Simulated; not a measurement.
A relaxed cell of AlAs is given with its symmetry left out. The cell was found from a structure generator's guess, not taken from experiment.

The calculation used an electronic-structure code, DFT PBE+D3(BJ), scalar-relativistic, plane waves, PAW. Cutoff 420 eV, Γ-centred mesh, Gaussian smearing, no spin polarisation.

```
CELL_PARAMETERS angstrom
3.99279 0.00000 0.00000
-1.99640 3.45786 0.00000
0.00000 0.00000 13.43298
ATOMIC_POSITIONS crystal
Al 0.00000 0.00000 0.82720
Al 0.33333 0.66667 0.69462
Al 0.00000 0.00000 0.17280
Al 0.66667 0.33333 0.30538
As 0.00000 0.00000 0.63040
As 0.33333 0.66667 0.89138
As 0.00000 0.00000 0.36960
As 0.66667 0.33333 0.10862
```

Energies over the elements count from the elements' standard structures at the same level, with no fitted energy shifts.

Task: Find its symmetry and describe it.

Result: P-3m1 (No. 164). Conventional cell: a = 3.993 Å, c = 13.433 Å. Around Al on its first site lie 3 As at 2.46 Å, 1 As at 2.64 Å and 3 Al at 2.91 Å; Al on its second site has 3 As at 2.46 Å, 1 As at 2.64 Å and 3 Al at 2.91 Å; around As on its first site lie 3 Al at 2.46 Å and 1 Al at 2.64 Å; around As on its second site lie 3 Al at 2.46 Å and 1 Al at 2.64 Å.

Task: How far does it lie from the elements in energy?

Result: −0.247 eV/atom. Whether it is stable depends on the other phases of the system, which aren't compared here.

Task: Is it a metal?

Result: No, the gap on the 12×12×4 mesh is 0.68 eV.

The last run used a 12×12×4 mesh (in the run's order of axes) for its 8-atom cell and Gaussian smearing of 0.01 eV. Kohn–Sham gaps at this level usually fall short of measured ones. Symmetry constrained the relaxation, so the result can be a saddle point.

Wall times with 8 atoms in the input, where recorded: PBE+D3(BJ) single point, 15 s; PBE+D3(BJ) cell relaxation, 7.1 min. They ran on one thread of Intel Xeon at 2.5 GHz (Skylake/Cascade Lake). Launch command: `dft run input.yaml --threads 1 --pin off --max-ram 2560MiB --backend cpu --events-out ev --progress --plain --runs-dir out`. Each time covers all that its run computed. The hosts were shared with other jobs. The program was a development build.
